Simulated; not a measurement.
A calculation with the unnamed code. Plane-wave DFT: natural occupations of the f shells on orthogonalised atomic orbitals at the end of the run, rising, by spin; atoms or cell relaxed as the task says.

```
cell
1.0
     4.2160    7.3023    0.0000
    -4.2160    7.3023    0.0000
     0.0000    4.8682    7.8484
Rb Gd Se
4 4 8
Direct
  0.5000 0.5000 0.5000
  0.5000 0.0000 0.5000
  0.0000 0.5000 0.5000
  0.0000 0.0000 0.5000
  0.0000 0.0000 0.0000
  0.0000 0.5000 0.0000
  0.5000 0.0000 0.0000
  0.5000 0.5000 0.0000
  0.7327 0.7327 0.8020
  0.7327 0.2327 0.8020
  0.2327 0.7327 0.8020
  0.2327 0.2327 0.8020
  0.2673 0.2673 0.1980
  0.2673 0.7673 0.1980
  0.7673 0.2673 0.1980
  0.7673 0.7673 0.1980
```

Starting moments (μB): Gd number 1 7.6, Gd number 2 7.6, Gd number 3 7.6, Gd number 4 7.6; others 0.

| quantity | value |
| --- | --- |
| cell charge | 0 e |
| spin | collinear |
| scf start | atoms |
| lower state search | off |
| functional | PBEsol |
| wave cutoff | 420 eV |
| k mesh | 2, 2, 2 |
| k shift | 0, 0, 0 mesh steps |
| gaussian smearing | 0.02 eV |
| task | single point |

**Question.** How are the f shells occupied at the end?

**Answer.** 

| shell atom | shell element | shell spin | shell occupation 1 (e) | shell occupation 2 (e) | shell occupation 3 (e) | shell occupation 4 (e) | shell occupation 5 (e) | shell occupation 6 (e) | shell occupation 7 (e) |
| --- | --- | --- | --- | --- | --- | --- | --- | --- | --- |
| 5 | Gd | up | 1 | 1 | 1 | 1 | 1 | 1 | 1 |
| 5 | Gd | down | 0 | 0.01 | 0.01 | 0.01 | 0.03 | 0.03 | 0.04 |
| 6 | Gd | up | 1 | 1 | 1 | 1 | 1 | 1 | 1 |
| 6 | Gd | down | 0 | 0.01 | 0.01 | 0.01 | 0.03 | 0.03 | 0.04 |
| 7 | Gd | up | 1 | 1 | 1 | 1 | 1 | 1 | 1 |
| 7 | Gd | down | 0 | 0.01 | 0.01 | 0.01 | 0.03 | 0.03 | 0.04 |
| 8 | Gd | up | 1 | 1 | 1 | 1 | 1 | 1 | 1 |
| 8 | Gd | down | 0 | 0.01 | 0.01 | 0.01 | 0.03 | 0.03 | 0.04 |

Caveats: Gd without a U keeps its half-filled shell, but its 4f levels lie too near the Fermi level; occupations loosely converged; open f or d shells may hold a state above the lowest.

Timing: 3 timed runs behind this (inputs of 4 to 16 atoms) needed 9.4 to 65 s of wall time each, on 8 threads of Arm Neoverse V1. Of these: PBEsol single point (16 atoms), 14 s; PBEsol cell relaxation (4 atoms), 65 s. Launch command: `dft run input.yaml --threads 8 --pin off --max-ram 14336MiB --backend cpu --events-out ev --progress --plain --runs-dir out`. The times give a sense of scale, and aren't a controlled comparison. The hosts were shared with other jobs. The program was a development build.
